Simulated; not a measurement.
# Calculated with an electronic-structure code: LuNi₂P₂, relaxation

input.yaml:

```yaml
crystal:
  lattice:
    - [0.0, 3.852679, 0.0]
    - [3.852679, 0.0, 0.0]
    - [1.926339, 1.926339, -4.674191]
  atoms:
    - { symbol: Lu, position: [0.0, 0.0, 0.0] }
    - { symbol: Ni, position: [0.75, 0.25, 0.5], spin: 2, spin_axis: [0.35606, 0.35606, -0.86397] }
    - { symbol: Ni, position: [0.25, 0.75, 0.5], spin: 2, spin_axis: [0.35606, 0.35606, -0.86397] }
    - { symbol: P, position: [0.376, 0.376, 0.248] }
    - { symbol: P, position: [0.624, 0.624, 0.752] }
  symmetry: { tolerance: 0.0003 }
kpoints:
  mp_grid: { grid: [6, 6, 6], shift: [0, 0, 0] }
magnetization:
  noncollinear: true
  spin_orbit: true
scf:
  occupations: { method: cold, width: 0.0161 }
  lower_state_search: "off"
hamiltonian:
  pseudopotentials: { kind: paw_fr }
  xc: r2scan
basis:
  ecutwfc: 500
  fft_grid_basis: typed
relax:
  max_steps: 40
  f_tol: 0.03
output:
  forces: true
  stress: true
  eigenvalues: true
  bader: true
  populations: true
  elf: true
  write_potential: true
  volumetric_format: npy
  dos:
    e_range: [-12, 8]
    de: 0.05
    projected: { site_lists: { Lu: [Lu], Ni: [Ni], P: [P] } }
    method: { smearing: { sigma: 0.1, scheme: gaussian } }
  write_density: true
checkpoint:
  read: saved_state
```

Run with:

```bash
dft run input.yaml --threads 2 --pin off --max-ram 2560MiB --backend cpu --events-out ev --progress --plain --runs-dir out
```

Origin of the cell: a known structure type with other elements, at an estimated volume, so it need not be a known compound.

The saved state is a converged single point of the same cell.

Steps:

```tsv
step	ΔF (meV/atom)	max force component (eV/Å)	SCF iterations	step was
1	0.0	0.102	20	accepted
2	-0.1	0.064	10	accepted
3	-0.1	0.013	12	accepted
```

Step 1, with forces in eV/Å:

```xyz
5
Lattice="0.000 3.853 0.000 3.853 0.000 0.000 1.926 1.926 -4.674" Properties=species:S:1:pos:R:3:forces:R:3 pbc="T T T" step=1
Lu    0.000    0.000    0.000    0.000    0.000    0.000
Ni    1.926    3.853   -2.337    0.000    0.000    0.000
Ni    3.853    1.926   -2.337    0.000    0.000    0.000
P     1.926    1.926   -1.159    0.000    0.000    0.102
P     3.853    3.853   -3.515    0.000    0.000   -0.102
```

Step 2, with forces in eV/Å:

```xyz
5
Lattice="0.000 3.853 0.000 3.853 0.000 0.000 1.926 1.926 -4.674" Properties=species:S:1:pos:R:3:forces:R:3 pbc="T T T" step=2
Lu    0.000    0.000    0.000    0.000    0.000    0.000
Ni    1.926    3.853   -2.337    0.000    0.000    0.000
Ni    3.853    1.926   -2.337    0.000    0.000    0.000
P     1.926    1.926   -1.157    0.000    0.000    0.064
P     3.853    3.853   -3.517    0.000    0.000   -0.064
```

Step 3, with forces in eV/Å:

```xyz
5
Lattice="0.000 3.853 0.000 3.853 0.000 0.000 1.926 1.926 -4.674" Properties=species:S:1:pos:R:3:forces:R:3 pbc="T T T" step=3
Lu    0.000    0.000    0.000    0.000    0.000    0.000
Ni    1.926    3.853   -2.337    0.000    0.000    0.000
Ni    3.853    1.926   -2.337    0.000    0.000    0.000
P     1.926    1.926   -1.153    0.000    0.000    0.013
P     3.853    3.853   -3.521    0.000    0.000   -0.013
```

| Quantity | Value |
| --- | --- |
| Free energy lowered by | 0.1 meV/atom |
| Final pressure | -4.92 GPa |
| Relaxation steps listed | 3 |

Caveats: a starting moment was lost; the SCF threshold is looser than advised for a stress; the relaxation held the start's symmetry, so the end may be a saddle point; the run holds no moments, so a magnetic state may lie lower.

Time: 17 min on 2 threads of Arm Neoverse V2, with other jobs on the host, peak memory 1.8 GiB, from a saved density.
